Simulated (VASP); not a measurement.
## VASP 6.6.1 run: GeSe

INCAR

```
NBANDS = 17
ISPIN = 2
PREC = Accurate
NSW = 0
SIGMA = 0.2
LASPH = .TRUE.
NELM = 120
MAGMOM = 1 1
EDIFF = 1E-7
LCHARG = .FALSE.
IBRION = -1
ISIF = 2
ISMEAR = 1
GGA = PE
LREAL = .FALSE.
LWAVE = .FALSE.
ENCUT = 520
```

KPOINTS

```
KPOINTS created by Atomic Simulation Environment
0
Gamma
8 8 8
0 0 0
```

POSCAR

```
Ge Se
 1.0000000000000000
    -0.0000000000000000    2.8108905654226368    2.8108905654226368
     2.8108905654226368    0.0000000000000000    2.8108905654226368
     2.8108905654226368    2.8108905654226368   -0.0000000000000000
 Ge  Se
   1   1
Cartesian
 -0.0000000000000000 -0.0000000000000000  0.0000000000000000
  2.8108905654226368  2.8108905654226368  2.8108905654226368
```

The recommended PBE PAW datasets give the neutral cell 20 valence electrons.

Command

```
mpirun -np 1 vasp_std
```

Task: How does this run end, and what does it give?

Result: It converged. Results: pressure 1.4 GPa; magnetic moment of the cell 0.00 μB.

OSZICAR

```
N       E                     dE             d eps       ncg     rms          rms(c)
DAV:   1     0.117199291709E+03    0.11720E+03   -0.10129E+04  2153   0.245E+03
DAV:   2     0.576166164145E+01   -0.11144E+03   -0.10755E+03  2180   0.450E+02
DAV:   3    -0.782136379739E+01   -0.13583E+02   -0.13485E+02  2309   0.100E+02
DAV:   4    -0.815320821827E+01   -0.33184E+00   -0.33159E+00  2419   0.158E+01
DAV:   5    -0.815744154227E+01   -0.42333E-02   -0.42330E-02  2473   0.209E+00    0.751E+00
DAV:   6    -0.840726829742E+01   -0.24983E+00   -0.34616E-01  2538   0.492E+00    0.332E+00
DAV:   7    -0.843958803476E+01   -0.32320E-01   -0.53061E-02  2424   0.220E+00    0.140E+00
DAV:   8    -0.844184055822E+01   -0.22525E-02   -0.64369E-03  2324   0.709E-01    0.595E-01
DAV:   9    -0.844292319742E+01   -0.10826E-02   -0.15473E-03  2275   0.329E-01    0.201E-01
DAV:  10    -0.844310986067E+01   -0.18666E-03   -0.27070E-04  2370   0.982E-02    0.524E-02
DAV:  11    -0.844313475573E+01   -0.24895E-04   -0.24495E-05  2533   0.583E-02    0.316E-02
DAV:  12    -0.844315190800E+01   -0.17152E-04   -0.18869E-05  2324   0.394E-02    0.104E-02
DAV:  13    -0.844315251165E+01   -0.60364E-06   -0.11913E-06  2530   0.112E-02    0.232E-03
DAV:  14    -0.844315260229E+01   -0.90638E-07   -0.47509E-07  2568   0.994E-03
   1 F= -.84431526E+01 E0= -.84430034E+01  d E =-.447709E-03  mag=     0.0000
```

Standard output (part)

```
POSCAR found type information on POSCAR GeSe
 POSCAR found :  2 types and       2 ions
 LDA part: xc-table for (Slater+PW92), standard interpolation
 POSCAR, INCAR and KPOINTS ok, starting setup
 WAVECAR not read
 entering main loop
```

On sound settings PBE gives a gap of 0.13 eV on its mesh and a pressure of 1.3 GPa for the intended cell.

The VASP run behind this (2 atoms in its input) took 43 s of wall time on one MPI rank of Intel Xeon Platinum 8488C. The host was shared with other jobs.
